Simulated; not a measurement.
This trial cell of Al₃Ga₃N₂ was written down by chemical analogy (P3m1, No. 156). Its size is a guess.

```cif
data_structure
_symmetry_space_group_name_H-M 'P3m1'
_symmetry_Int_Tables_number 156
_cell_length_a 3.1000
_cell_length_b 3.1000
_cell_length_c 14.1000
_cell_angle_alpha 90.000
_cell_angle_beta 90.000
_cell_angle_gamma 120.000
_cell_volume 117.35
loop_
_atom_site_label
_atom_site_type_symbol
_atom_site_symmetry_multiplicity
_atom_site_Wyckoff_symbol
_atom_site_fract_x
_atom_site_fract_y
_atom_site_fract_z
_atom_site_occupancy
Al1 Al 1 b 0.33333 0.66667 0.17700 1
Al2 Al 1 a 0.00000 0.00000 0.35500 1
Al3 Al 1 a 0.00000 0.00000 0.00000 1
Ga1 Ga 1 b 0.33333 0.66667 0.51700 1
Ga2 Ga 1 b 0.33333 0.66667 0.83900 1
Ga3 Ga 1 c 0.66667 0.33333 0.67800 1
N1 N 1 a 0.00000 0.00000 0.13500 1
N2 N 1 b 0.33333 0.66667 0.31200 1
```

Level of theory: DFT PBE, scalar-relativistic, plane waves, PAW. Cutoff 420 eV, Gaussian smearing, Γ-centred meshes. Cell and atoms relax first on a coarse mesh, the cell is then made exact in the group found at 0.06 to 0.08 Å, and last on a converged mesh; the steps can't lower the symmetry of their start. No spin polarisation.

A guess keeps its type if space group and coordination stay and the shape of the cell changes little (axis ratios within about 15 %, angles within 6°); the volume may change.

**Question.** Does this structure survive the relaxation?

**Answer.** It keeps its type. The symmetry stays P3m1 (No. 156). The volume per atom grows by 2.1 %, from 14.7 to 15.0 Å³. The shortest distance goes from 1.89 Å (Al–N) to 1.88 Å (Al–N). The ratio c/a of the conventional cell changes by a factor of 1.04. Counting neighbours within 15 % of an atom's shortest distance, the start has Al 1/3/4, Ga 12/13, N 4 and the end Al 1/3/4, Ga 12/13, N 4.

Energies over the elements count from the elements' standard structures at the same level (N₂ as a molecule), with no fitted energy shifts.

**Question.** At what energy does it end?

**Answer.** −0.53 eV/atom.

The last run used a 12×12×2 mesh (in the run's order of axes) for its 8-atom cell and Gaussian smearing of 0.10 eV. A later test with randomly moved atoms led to a structure 18 meV/atom lower, so this end is a saddle point or a shallow minimum. Another cell of the same search, in Cm, lies 18 meV/atom lower, so this cell isn't the stable form at this level.

In counts of neighbours, a slash parts the counts of unlike sites.

Wall times with 8 atoms in the input, where recorded: PBE single point (2 runs), 47 s each; PBE cell relaxation (3 runs), 65 s to 7.8 min each. They ran on one thread of Intel Xeon at 2.5 GHz (Skylake/Cascade Lake). Launch command: `dft run input.yaml --threads 1 --pin off --max-ram 2560MiB --backend cpu --events-out ev --progress --plain --runs-dir out`. This isn't a like-for-like benchmark. The hosts were shared, so the times are rough. The program was a development build.
